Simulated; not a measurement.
## CrN: band structure with PBEsol

The system is CrN.

```xyz
2
Lattice="2.8962 0.0000 0.0000 -1.4481 2.5082 0.0000 0.0000 0.0000 2.8266" Properties=species:S:1:pos:R:3 pbc="T T T"
Cr    0.0000    0.0000    0.0000
N     1.4481    0.8361    1.4133
```

The cell comes from a database or a generator and needn't be the stable form of this composition.

```json
{"Program": "unnamed code", "Task": "band structure", "Functional": "PBEsol", "Potentials or basis": "built-in PAW", "Cutoff": "420 eV (not typed: the program's choice for these potentials)", "k mesh": "11 × 11 × 9", "Occupations": "fermi-dirac, width 0.05 eV", "Spin": "collinear spin, ferromagnetic start", "Starting moments": "[3.0, 0.0] μB", "Path": "[[\"G\", \"M\", \"K\", \"G\", \"A\", \"L\", \"H\", \"A\"], [\"L\", \"M\"], [\"K\", \"H\"]]", "Points for each segment of the path": "14"}
```

```
Pressure               : -56.7 GPa
Band gap on the k mesh : none (metal or under the smearing width)
Net moment             : 0.67 μB per cell
Absolute moment        : 0.89 μB per cell
Site moments           : Cr +0.71; N -0.10 μB
```

Stress tensor (GPa, compression positive):
```
-50.58   0.00   0.00
  0.00 -50.58   0.00
  0.00   0.00 -69.09
```

Levels at the corners of the path, in eV from the Fermi level:
Spin up:
```
point  band 8  band 9  band 10  band 11  band 12  band 13
    Γ   -3.13   -2.02    -0.30    -0.30     1.58     1.58
    M   -2.77   -2.39    -0.54     0.48     0.56     2.24
    K   -3.84   -1.07    -0.81    -0.23    -0.07     2.77
    Γ   -3.13   -2.02    -0.30    -0.30     1.58     1.58
    A   -2.86   -1.34    -1.34     0.15     1.28     1.28
    L   -4.36   -1.11     0.30     0.48     0.93     2.76
    H   -3.87   -1.35     0.30     0.37     1.68     2.87
    A   -2.86   -1.34    -1.34     0.15     1.28     1.28
    L   -4.36   -1.11     0.30     0.48     0.93     2.76
    M   -2.77   -2.39    -0.54     0.48     0.56     2.24
    K   -3.84   -1.07    -0.81    -0.23    -0.07     2.77
    H   -3.87   -1.35     0.30     0.37     1.68     2.87
```
Spin down:
```tsv
point	band 5	band 6	band 7	band 8	band 9	band 10	band 11	band 12	band 13	band 14
Γ	-16.56	-3.23	-3.23	-2.71	-2.14	0.57	0.57	1.90	1.90	3.80
M	-14.70	-7.10	-3.64	-2.48	-2.28	0.31	1.13	1.21	2.67	7.21
K	-14.46	-5.99	-5.34	-3.60	-0.26	-0.23	0.18	0.64	3.24	9.85
Γ	-16.56	-3.23	-3.23	-2.71	-2.14	0.57	0.57	1.90	1.90	3.80
A	-14.95	-7.70	-2.59	-2.59	-0.64	-0.64	0.62	1.65	1.65	8.62
L	-14.18	-5.99	-5.61	-4.14	-0.71	1.08	1.09	1.60	3.22	6.89
H	-14.03	-6.21	-5.80	-3.95	-0.75	0.87	1.17	2.31	3.43	6.78
A	-14.95	-7.70	-2.59	-2.59	-0.64	-0.64	0.62	1.65	1.65	8.62
L	-14.18	-5.99	-5.61	-4.14	-0.71	1.08	1.09	1.60	3.22	6.89
M	-14.70	-7.10	-3.64	-2.48	-2.28	0.31	1.13	1.21	2.67	7.21
K	-14.46	-5.99	-5.34	-3.60	-0.26	-0.23	0.18	0.64	3.24	9.85
H	-14.03	-6.21	-5.80	-3.95	-0.75	0.87	1.17	2.31	3.43	6.78
```

Wall time 9.4 s on 2 threads of Intel(R) Xeon(R) Processor @ 2.70GHz, on a shared host, peak memory 0.36 GiB.

Caveat: the pressure on the cell as given is tens of GPa; the pressure holds a Pulay correction of +0.5 GPa for the finite cutoff; a cell with one magnetic atom can't hold antiferromagnetic order, which such compounds often take; the PAW data sets come from PBE, with cores solved anew for the run's functional, which leaves a small shift of forces and pressure. With open d or f shells a metallic result of PBEsol can be an artefact of self-interaction; +U or a hybrid may open a gap.
